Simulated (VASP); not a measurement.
# Tl (I4/mmm) in VASP: notebook, part 2 of 2

VASP 6.6.1. The steps go on from the part before.

**3. Electric field gradients, PBE (z stretched by -2 % at fixed volume, PAW files)**

Input file INCAR:

```
SYSTEM = Tl
ALGO = Normal
EDIFF = 1E-8
ENCUT = 520
GGA = PE
ISIF = 2
ISMEAR = -1
LASPH = .True.
LCHARG = .False.
LEFG = .True.
LREAL = .False.
LWAVE = .False.
NBANDS = 12
NELM = 100
PREC = Accurate
SIGMA = 0.05
```

Input file KPOINTS:

```
k-points
0
Gamma
  12 12 12
  0 0 0
```

Input file POSCAR:

```
Tl
1.0
   -2.0075483613      2.0075483613      1.9476240540
    2.0075483613     -2.0075483613      1.9476240540
    2.0075483613      2.0075483613     -1.9476240540
Tl
1
Direct
    0.0000000000      0.0000000000      0.0000000000
```

Potentials or basis: VASP PAW PBE potentials, release 64 (Tl_d).

Command:

```console
$ cat potpaw_PBE.64/Tl_d/POTCAR > POTCAR
$ mpirun -np 1 vasp_std > vasp.out
```

OUTCAR:

```text
SYSTEM = Tl
   EDIFF = 1E-8
   ENCUT = 520
   GGA = PE
   ISIF = 2
   ISMEAR = -1
   LASPH = .True.
   LREAL = .False.
   NELM = 100
   PREC = Accurate

 ion  position               nearest neighbor table
   1  0.000  0.000  0.000-

  LATTYP: Found a body centered tetragonal cell.
 ALAT       =     4.0150967226
 C/A-ratio  =     0.9701505037

  Lattice vectors:

 A1 = (  -2.0075483613,   2.0075483613,   1.9476240540)
 A2 = (   2.0075483613,  -2.0075483613,   1.9476240540)
 A3 = (   2.0075483613,   2.0075483613,  -1.9476240540)

Analysis of symmetry for initial positions (statically):
=====================================================================
 Subroutine PRICEL returns:
 Original cell was already a primitive cell.

 Routine SETGRP: Setting up the symmetry group for a
 body centered tetragonal supercell.

 Subroutine GETGRP returns: Found 16 space group operations
 (whereof 16 operations were pure point group operations)
 out of a pool of 16 trial point group operations.

The static configuration has the point symmetry D_4h.

Analysis of symmetry for dynamics (positions and initial velocities):
=====================================================================
 Subroutine PRICEL returns:
 Original cell was already a primitive cell.

 Routine SETGRP: Setting up the symmetry group for a
 body centered tetragonal supercell.

 Subroutine GETGRP returns: Found 16 space group operations
 (whereof 16 operations were pure point group operations)
 out of a pool of 16 trial point group operations.

The dynamic configuration has the point symmetry D_4h.

 Subroutine INISYM returns: Found 16 space group operations
 (whereof 16 operations are pure point group operations),
 and found     1 'primitive' translations

----------------------------------------------------------------------------------------

                                     Primitive cell

  volume of cell :      31.3977

  direct lattice vectors                    reciprocal lattice vectors
    -2.007548361  2.007548361  1.947624054     0.000000000  0.249060003  0.256723056
     2.007548361 -2.007548361  1.947624054     0.249060003  0.000000000  0.256723056
     2.007548361  2.007548361 -1.947624054     0.249060003  0.249060003  0.000000000

  length of vectors
     3.442926125  3.442926125  3.442926125     0.357683677  0.357683677  0.352224033

  position of ions in fractional coordinates (direct lattice)
     0.000000000  0.000000000  0.000000000

  ion indices of the primitive-cell ions
   primitive index   ion index
                 1           1

----------------------------------------------------------------------------------------

 KPOINTS: k-points

Automatic generation of k-mesh.
 Grid dimensions read from file:
 generate k-points for:   12   12   12

 Generating k-lattice:

  Cartesian coordinates                     Fractional coordinates (reciprocal lattice)
     0.000000000  0.020755000  0.021393588     0.083333333  0.000000000  0.000000000
     0.020755000  0.000000000  0.021393588     0.000000000  0.083333333  0.000000000
[... 75 lines left out ...]
   IALGO  =     38    algorithm
   IMIX   =      4    mixing-type and parameters
     AMIX     =   0.40;   BMIX     =  1.00
     AMIX_MAG =   1.60;   BMIX_MAG =  1.00
  volume/ion in A,a.u.               =      31.40       211.88
  Fermi-wavevector in a.u.,A,eV,Ry     =   1.220179  2.305804 20.256856  1.488837
  Thomas-Fermi vector in A             =   2.355405
   LORBIT       =      0    0 simple, 1 ext, 2 COOP (PROOUT), +10 PAW based schemes
   GGA     = PE    functional components
   LHFCALC =     F    Hartree Fock is set to
   AEXX    =    0.0000 exact exchange contribution
   IVDW    =     0    specifies the selected vdW correction
   LEPSILON=     F    determine dielectric tensor
   LRPA    =     F    only Hartree local field effects (RPA)
 non-spin polarized calculation
  energy-cutoff  :      520.00
  volume of cell :       31.40
 maximum number of plane-waves:       879
 NGX is ok and might be reduce to    28
   NGX = 13   NGY = 13   NGZ = 13

 number of electron      13.0000000 magnetization

 Free energy of the ion-electron system (eV)
  ---------------------------------------------------
  ext. energy  EPLUGINS =         0.00000000
  ---------------------------------------------------
  free energy    TOTEN  =        -2.22009584 eV

  energy without entropy =       -2.21368788  energy(sigma->0) =       -2.21689186

 E-fermi :   5.5955     XC(G=0):  -9.7337

 val. band max:        5.5667262383   @ k =   0.5000   0.2500   0.0000
 cond. band min:       5.6006861011   @ k =   0.5000   0.2500   0.0833
 fundamental gap:      0.0339598628
 Fermi energy:         5.5954949263

 k-point     1 :       0.0000    0.0000    0.0000
  band No.  band energies     occupation
      1      -5.9405      2.00000
      2      -5.9085      2.00000
      3      -5.9085      2.00000
      4      -5.5938      2.00000
      5      -5.5622      2.00000
      6      -3.7998      2.00000
      7      15.4095      0.00000
      8      15.4095      0.00000
      9      15.6725      0.00000
     10      17.6729      0.00000
     11      17.6729      0.00000
     12      17.9962      0.00000
[... 331 lines left out ...]
 k-point    24 :      -0.4167    0.1667   -0.0000
  band No.  band energies     occupation
      1      -6.0041      2.00000
      2      -5.8975      2.00000
      3      -5.6279      2.00000
      4      -5.6118      2.00000
      5      -5.5196      2.00000
      6      -1.0475      2.00000
      7       6.6131      0.00000
      8       9.2931      0.00000
      9      12.3731      0.00000
     10      16.5344      0.00000
     11      18.5297      0.00000
     12      19.5948      0.00000

 [... further k-points ...]

------------------------ aborting loop because EDIFF is reached ----------------------------------------

  FORCE on cell =-STRESS in cart. coord.  units (eV):
  Direction    XX          YY          ZZ          XY          YZ          ZX
  --------------------------------------------------------------------------------------
  -------------------------------------------------------------------------------------
  Total        0.0073992      0.0073992     -0.0583899      0.0000000     -0.0000000      0.0000000
  in kB        0.3775705      0.3775705     -2.9795521      0.0000000     -0.0000000      0.0000000
  external PRESSURE =      -0.7414703 kB  Pullay stress =       0.0000000 kB

 VOLUME and BASIS-vectors are now :
 -----------------------------------------------------------------------------
  energy-cutoff  :      520.00
  volume of cell :       31.40
      direct lattice vectors                 reciprocal lattice vectors
    -2.007548361  2.007548361  1.947624054     0.000000000  0.249060003  0.256723056
     2.007548361 -2.007548361  1.947624054     0.249060003  0.000000000  0.256723056
     2.007548361  2.007548361 -1.947624054     0.249060003  0.249060003  0.000000000

 POSITION                                       TOTAL-FORCE (eV/Angst)
 -----------------------------------------------------------------------------------
      0.00000      0.00000      0.00000         0.000000     -0.000000     -0.000000
 -----------------------------------------------------------------------------------
    total drift:                               -0.000000     -0.000000     -0.000000

  FREE ENERGIE OF THE ION-ELECTRON SYSTEM (eV)
  ---------------------------------------------------
  free  energy   TOTEN  =        -2.2200958397 eV

  energy  without entropy=       -2.2136878817  energy(sigma->0) =       -2.21689186

 Electric field gradients (V/A^2)
---------------------------------------------------------------------
 ion       V_xx      V_yy      V_zz      V_xy      V_xz      V_yz
---------------------------------------------------------------------
   1       0.455     0.455    -0.910    -0.000    -0.000    -0.000
---------------------------------------------------------------------

 Electric field gradients after diagonalization (V/A^2)
 (convention: |V_zz| > |V_xx| > |V_yy|)
----------------------------------------------------------------------
 ion       V_xx      V_yy      V_zz     asymmetry (V_yy - V_xx)/ V_zz
----------------------------------------------------------------------
   1       0.456     0.455    -0.910       0.001
----------------------------------------------------------------------

           NMR quadrupolar parameters

 Cq : quadrupolar parameter    Cq=e*Q*V_zz/h
 eta: asymmetry parameters     (V_yy - V_xx)/ V_zz
 Q  : nuclear electric quadrupole moment in mb (millibarn)
----------------------------------------------------------------------
 ion       Cq(MHz)       eta       Q (mb)
----------------------------------------------------------------------
   1      -0.002       0.001       1.000
----------------------------------------------------------------------
```

stdout:

```text
POSCAR found type information on POSCAR Tl
 POSCAR found :  1 types and       1 ions
 scaLAPACK will be used
 LDA part: xc-table for (Slater+PW92), standard interpolation
 POSCAR, INCAR and KPOINTS ok, starting setup
 FFT: planning ... GRIDC
 FFT: planning ... GRID_SOFT
 FFT: planning ... GRID
 WAVECAR not read
 entering main loop
ion   1
```

Wall time 36 s (1 thread of Intel Xeon Platinum 8488C (Sapphire Rapids), shared host); peak memory 0.2 GiB.

Results:

```yaml
Free_energy: -2.2201 eV
Pressure: -0.1 GPa
Band_gap_on_the_k_mesh: none (metal or under the smearing width)
```

Levels at points of the mesh, in eV from the Fermi level:
| k point | band 3 | band 4 | band 5 | band 6 | band 7 | band 8 | band 9 | band 10 |
| --- | --- | --- | --- | --- | --- | --- | --- | --- |
| (0.00, 0.00, 0.00) | -11.50 | -11.19 | -11.16 | -9.40 | 9.81 | 9.81 | 10.08 | 12.08 |
| (0.50, 0.00, 0.00) | -11.19 | -11.16 | -10.95 | -4.97 | -2.30 | 5.37 | 6.73 | 9.29 |
| (0.50, 0.50, 0.00) | -11.22 | -11.18 | -10.95 | -5.13 | -2.39 | 5.74 | 7.22 | 9.77 |
| (0.50, 0.50, 0.50) | -11.01 | -11.01 | -10.99 | -2.07 | 1.31 | 1.31 | 1.86 | 6.10 |

Electric field gradients, principal values (V/Å²):
| atom | Vxx | Vyy | Vzz |
| --- | --- | --- | --- |
| 1 Tl | 0.455 | 0.456 | -0.910 |
